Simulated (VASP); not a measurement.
# Si8H in VASP: relaxation of the atoms with PBE

Aim: the relaxation of the atoms of Si8H with PBE.

Everything below comes from runs of VASP 6.6.1. Logs are shortened: lines on timing, memory, paths and dates and some standing lists are left out, and cuts for length are marked.

### 1 The structure

The cell holds a slab with vacuum, 9 atoms: a = 3.867 Å, b = 3.867 Å, c = 33.735 Å, α = 90.00°, β = 90.00°, γ = 120.00°.

The cell was built by a generator and needn't be a form met in nature.

### 2 Relaxation of the atoms, PBE

The input, INCAR:

```
SYSTEM = Si8H
PREC = Accurate
ENCUT = 520
EDIFF = 1E-7
ISMEAR = 0
SIGMA = 0.05
LREAL = .FALSE.
LASPH = .TRUE.
NELM = 120
ALGO = Fast
ISIF = 2
LWAVE = .FALSE.
LCHARG = .FALSE.
LDIPOL = .TRUE.
IDIPOL = 3
DIPOL = 0.5 0.5 0.500
GGA = PE
IBRION = 2
NSW = 90
EDIFFG = -0.02
KPAR = 2
```

The input, KPOINTS:

```
Automatic mesh
0
G
  10 10 1
  0 0 0
```

The input, POSCAR:

```
Si8H
1.0
    3.8668983000      0.0000000000      0.0000000000
   -1.9334491000      3.3488322000      0.0000000000
    0.0000000000      0.0000000000     33.7346125700
Si H
8 1
Direct
    0.0000000000      0.0000000000      0.3701452100
    0.6666670000      0.3333330000      0.3935434600
    0.6666670000      0.3333330000      0.4637382200
    0.3333330000      0.6666670000      0.4871364700
    0.3333330000      0.6666670000      0.5573312300
    0.0000000000      0.0000000000      0.5807294800
    0.0000000000      0.0000000000      0.6509212500
    0.6666670000      0.3333330000      0.6743195100
    0.0000000000      0.0000000000      0.3256804900
```

Potentials or basis: VASP PAW PBE potentials, release 64 (Si, H).

Command:

```
$ cat potpaw_PBE.64/Si/POTCAR potpaw_PBE.64/H/POTCAR > POTCAR
$ mpirun -np 2 vasp_std > vasp.out
```

OUTCAR:

```text
SYSTEM = Si8H
   PREC = Accurate
   ENCUT = 520
   EDIFF = 1E-7
   ISMEAR = 0
   LREAL = .FALSE.
   LASPH = .TRUE.
   NELM = 120
   ISIF = 2
   GGA = PE
   IBRION = 2
   NSW = 90
   EDIFFG = -0.02

 ion  position               nearest neighbor table
   1  0.000  0.000  0.370-   9 1.50   2 2.37   2 2.37   2 2.37
   2  0.667  0.333  0.394-   1 2.37   1 2.37   1 2.37   3 2.37
   3  0.667  0.333  0.464-   4 2.37   4 2.37   4 2.37   2 2.37
   4  0.333  0.667  0.487-   3 2.37   3 2.37   3 2.37   5 2.37
   5  0.333  0.667  0.557-   6 2.37   6 2.37   6 2.37   4 2.37
   6  0.000  0.000  0.581-   7 2.37   5 2.37   5 2.37   5 2.37
   7  0.000  0.000  0.651-   6 2.37   8 2.37   8 2.37   8 2.37
   8  0.667  0.333  0.674-   7 2.37   7 2.37   7 2.37
   9  0.000  0.000  0.326-   1 1.50

  LATTYP: Found a hexagonal cell.
 ALAT       =     3.8668983000
 C/A-ratio  =     8.7239461586

  Lattice vectors:

 A1 = (   3.8668983000,   0.0000000000,   0.0000000000)
 A2 = (  -1.9334491000,   3.3488322000,   0.0000000000)
 A3 = (   0.0000000000,   0.0000000000,  33.7346125700)

Analysis of symmetry for initial positions (statically):
=====================================================================
 Subroutine PRICEL returns:
 Original cell was already a primitive cell.

 Routine SETGRP: Setting up the symmetry group for a
 hexagonal supercell.

 Subroutine GETGRP returns: Found  6 space group operations
 (whereof  6 operations were pure point group operations)
 out of a pool of 24 trial point group operations.

The static configuration has the point symmetry C_3v.

Analysis of symmetry for dynamics (positions and initial velocities):
=====================================================================
 Subroutine PRICEL returns:
 Original cell was already a primitive cell.

 Routine SETGRP: Setting up the symmetry group for a
 hexagonal supercell.

 Subroutine GETGRP returns: Found  6 space group operations
 (whereof  6 operations were pure point group operations)
 out of a pool of 24 trial point group operations.

The dynamic configuration has the point symmetry C_3v.

 Subroutine INISYM returns: Found  6 space group operations
 (whereof  6 operations are pure point group operations),
 and found     1 'primitive' translations

[... 125 lines left out ...]
   IVDW    =     0    specifies the selected vdW correction
   LEPSILON=     F    determine dielectric tensor
   LRPA    =     F    only Hartree local field effects (RPA)
 conjugate gradient relaxation of ions
 non-spin polarized calculation
 RMM-DIIS sequential band-by-band and
 Gauss-broadening in eV      SIGMA  =   0.05
  energy-cutoff  :      520.00
  volume of cell :      436.85
 maximum number of plane-waves:     11823
 NGX is ok and might be reduce to    30
   NGX = 15   NGY = 15   NGZ =125

 dipolmoment           0.000000      0.000000     -0.004263 electrons x Angstroem

--------------------------------------- Ionic step        1  -------------------------------------------

 number of electron      33.0000003 magnetization

 Free energy of the ion-electron system (eV)
  ---------------------------------------------------
  ext. energy  EPLUGINS =         0.00000000
  ---------------------------------------------------
  free energy    TOTEN  =       -45.35783359 eV

  energy without entropy =      -45.35061211  energy(sigma->0) =      -45.35422285

------------------------ aborting loop because EDIFF is reached ----------------------------------------

  FORCE on cell =-STRESS in cart. coord.  units (eV):
  Direction    XX          YY          ZZ          XY          YZ          ZX
  --------------------------------------------------------------------------------------
  -------------------------------------------------------------------------------------
  Total       -0.2941840     -0.2941840     -0.8039829     -0.0000000      0.0000000     -0.0000000
  in kB       -1.0789411     -1.0789411     -2.9486657     -0.0000000      0.0000000     -0.0000000
  external PRESSURE =      -1.7021826 kB  Pullay stress =       0.0000000 kB
[... 110 lines left out ...]
  FREE ENERGIE OF THE ION-ELECTRON SYSTEM (eV)
  ---------------------------------------------------
  free  energy   TOTEN  =       -45.4025012707 eV

  energy  without entropy=      -45.3962714530  energy(sigma->0) =      -45.39938636

 vacuum level on the upper side and lower side of the slab       (xc-potential included)        -0.015        -0.237

[... ionic steps 4 to 16 ...]

--------------------------------------- Ionic step       17  -------------------------------------------

 number of electron      33.0000003 magnetization

------------------------ aborting loop because EDIFF is reached ----------------------------------------
[... 81 lines left out ...]
--------------------------------------- Ionic step       19  -------------------------------------------

 number of electron      33.0000003 magnetization

 dipolmoment           0.000000      0.000000      0.016250 electrons x Angstroem

 Free energy of the ion-electron system (eV)
  ---------------------------------------------------
  ext. energy  EPLUGINS =         0.00000000
  ---------------------------------------------------
  free energy    TOTEN  =       -45.42109163 eV

  energy without entropy =      -45.41585199  energy(sigma->0) =      -45.41847181

 E-fermi :  -0.5852     XC(G=0):  -3.9805

 val. band max:       -0.6426780499   @ k =   0.3000   0.2000   0.0000
 cond. band min:      -0.5813794539   @ k =   0.3000   0.0000   0.0000
 fundamental gap:      0.0612985960
 Fermi energy:        -0.5852270581

 k-point     1 :       0.0000    0.0000    0.0000
  band No.  band energies     occupation
      1     -12.5245      2.00000
      2     -12.0994      2.00000
      3     -11.4161      2.00000
      4     -10.6760      2.00000
      5      -7.3355      2.00000
      6      -6.0700      2.00000
[... 325 lines left out ...]
     20       1.9346      0.00000
     21       2.9023      0.00000

------------------------ aborting loop because EDIFF is reached ----------------------------------------

 vacuum level on the upper side and lower side of the slab       (xc-potential included)         0.099        -0.125

  FORCE on cell =-STRESS in cart. coord.  units (eV):
  Direction    XX          YY          ZZ          XY          YZ          ZX
  --------------------------------------------------------------------------------------
  -------------------------------------------------------------------------------------
  Total        0.6275894      0.6275894     -0.0257688      0.0000000      0.0000000      0.0000000
  in kB        2.3017296      2.3017296     -0.0945089      0.0000000      0.0000000      0.0000000
  external PRESSURE =       1.5029834 kB  Pullay stress =       0.0000000 kB
[... 24 lines left out ...]
  FREE ENERGIE OF THE ION-ELECTRON SYSTEM (eV)
  ---------------------------------------------------
  free  energy   TOTEN  =       -45.4210916256 eV

  energy  without entropy=      -45.4158519867  energy(sigma->0) =      -45.41847181

 reached required accuracy - stopping structural energy minimisation

 vacuum level on the upper side and lower side of the slab         3.998         3.770
```

OSZICAR:

```text
N       E                     dE             d eps       ncg     rms          rms(c)
DAV:   1     0.173644964792E+03    0.17364E+03   -0.10326E+04   588   0.110E+03
DAV:   2    -0.303848544343E+02   -0.20403E+03   -0.19902E+03   876   0.194E+02
DAV:   3    -0.458060196307E+02   -0.15421E+02   -0.15141E+02   656   0.566E+01
[... 232 lines left out ...]
RMM:   2    -0.454210930737E+02    0.24792E-05   -0.88326E-05   597   0.615E-02    0.152E-02
RMM:   3    -0.454210911233E+02    0.19504E-05   -0.33453E-05   646   0.345E-02    0.459E-03
RMM:   4    -0.454210914645E+02   -0.34117E-06   -0.68004E-06   708   0.166E-02    0.248E-03
RMM:   5    -0.454210915797E+02   -0.11525E-06   -0.11887E-06   558   0.689E-03    0.721E-04
RMM:   6    -0.454210916256E+02   -0.45904E-07   -0.28017E-07   402   0.342E-03
  19 F= -.45421092E+02 E0= -.45418472E+02  d E =-.937803E-04
```

Wall time 14 min (2 MPI ranks of Intel Xeon 6975P-C (Granite Rapids), shared host); peak memory 0.61 GiB.

Results:

- Free energy: -45.4211 eV
- Energy gained by relaxing: 7.0 meV/atom
- Ionic steps: 19
- Band gap on the k mesh: none (metal or under the smearing width)

Step by step:
```tsv
step	energy change (eV)	largest force (eV/Å)	pressure (GPa)
1	0.0000	0.7775	-0.17
2	-0.0408	0.4050	-0.14
3	-0.0447	0.2983	-0.13
4	-0.0542	0.1861	-0.05
5	-0.0542	0.2171	-0.05
6	-0.0586	0.0877	-0.03
7	-0.0589	0.0946	-0.02
8	-0.0601	0.0626	0.00
9	-0.0605	0.0893	0.02
10	-0.0615	0.0542	0.04
11	-0.0619	0.0617	0.05
12	-0.0624	0.0339	0.07
13	-0.0625	0.0524	0.08
14	-0.0629	0.0415	0.11
15	-0.0630	0.0512	0.12
16	-0.0632	0.0557	0.14
17	-0.0632	0.0484	0.13
18	-0.0632	0.0383	0.16
19	-0.0633	0.0020	0.15
```

Final structure:
```cif
data_structure
_symmetry_space_group_name_H-M 'P 1'
_symmetry_Int_Tables_number 1
_cell_length_a 3.8669
_cell_length_b 3.8669
_cell_length_c 33.7346
_cell_angle_alpha 90.000
_cell_angle_beta 90.000
_cell_angle_gamma 120.000
_cell_volume 436.85
loop_
_atom_site_label
_atom_site_type_symbol
_atom_site_fract_x
_atom_site_fract_y
_atom_site_fract_z
_atom_site_occupancy
Si1 Si 0.00000 0.00000 0.37137 1
Si2 Si 0.66667 0.33333 0.39392 1
Si3 Si 0.66667 0.33333 0.46403 1
Si4 Si 0.33333 0.66667 0.48740 1
Si5 Si 0.33333 0.66667 0.55779 1
Si6 Si 0.00000 0.00000 0.58074 1
Si7 Si 0.00000 0.00000 0.65148 1
Si8 Si 0.66667 0.33333 0.67003 1
H1 H 0.00000 0.00000 0.32678 1
```
